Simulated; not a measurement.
# SrGaSnH: reading a single point

```
Ga Sr Sn H
1.0
     2.21699    3.83993    0.00000
    -2.21699    3.83994    0.00000
     0.00000    0.00000    5.33875
Ga Sr Sn H
1 1 1 1
Direct
  0.66670 0.66660 0.55060
  0.00000 0.00000 0.00000
  0.33330 0.33340 0.44630
  0.66670 0.66660 0.88300
```

Method: r2SCAN, no spin polarisation; PAW, plane waves to 500 eV, 7×7×5 Γ-centred mesh, methfessel-paxton occupations (width 0.0199 eV), atoms fixed.

Problem. Is there a gap, and of what kind?

Solution. The gap is 0.67 eV, indirect (the least direct gap found is 0.95 eV). A semilocal functional usually gives too small a gap.

Problem. How is the charge shared?

Solution. Bader charges in e: Sr +1.45, Ga +0.05, Sn -0.87, H -0.63. In the mean Sr gives up most and Sn takes most.

Problem. Where is the largest force?

Solution. The largest is on Ga1: 0.74 eV/Å, components (0.00, 0.00, 0.74). It makes 0° with the line to a nearest neighbour, H4 at 1.77 Å, pointing towards it.

Problem. What does the stress say?

Solution. The pressure is -0.4 GPa (compression positive), so with the atoms held at these fractions the cell is close to zero pressure. The principal stresses -2.0, 0.5, 0.5 GPa differ, so its shape would change too.

Origin: a known structure type with other elements, at an estimated volume, so it need not be a known compound. Caveats: no spin-orbit coupling, which can shift this gap by tenths of an eV.

Cost: the run behind this (4 atoms in its input) took 43 s on one thread (processor not recorded). The program was a development build.
